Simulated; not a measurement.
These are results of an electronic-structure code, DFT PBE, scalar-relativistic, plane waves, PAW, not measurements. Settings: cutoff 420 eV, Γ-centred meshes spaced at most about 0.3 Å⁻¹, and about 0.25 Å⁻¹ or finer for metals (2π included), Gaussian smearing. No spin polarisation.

These are static total energies at zero pressure.

Compare these two cells of Ru2Pt, each relaxed at this level.

A.

Space group P-3m1 (No. 164). a = 2.727 Å, b = 2.727 Å, c = 6.727 Å, α = 90.00°, β = 90.00°, γ = 120.00°
```tsv
atom	site	symmetry	x	y	z
Ru	2d	3m.	0.6667	0.3333	0.6529
Pt	1a	-3m.	0.0000	0.0000	0.0000
```

B.

Space group P6_3/mmc (No. 194). a = 2.751 Å, b = 2.751 Å, c = 13.220 Å, α = 90.00°, β = 90.00°, γ = 120.00°
```json
{"atom": "Ru", "site": "4f", "symmetry": "3m.", "x": "0.3333", "y": "0.6667", "z": "0.9232"}
{"atom": "Pt", "site": "2c", "symmetry": "-6m2", "x": "0.6667", "y": "0.3333", "z": "0.7500"}
```

**Question.** Which would you expect to be lower, and how large is the difference?

**Answer.** They are level within the accuracy (under 1 meV/atom apart). A has Ru and Pt ordered on fcc sites, space group P-3m1 (No. 164), 14.4 Å³/atom and no gap on its mesh; B has Ru and Pt ordered on hcp sites, space group P6_3/mmc (No. 194), 14.4 Å³/atom and no gap. Counting all near atoms (those within 1.25 times the shortest distance at each site), A and B both have Ru 12, Pt 12. Both come from invented guesses. Shaken at random and relaxed again, A came back. The lowest form computed isn't among them: it has Ru and Pt ordered on fcc sites, space group I4/mmm (No. 139), 14.4 Å³/atom and lies 36 meV/atom below the best shown. Checks on A: no imaginary mode at Γ (other wave vectors untested).

For metals, differences of a few meV/atom aren't resolved. These runs have no spin–orbit coupling, which can matter for Pt. Cells without such a test can be saddle points. Some structure types and database cells were kept out of the candidates from the start, so a known form may be missing.
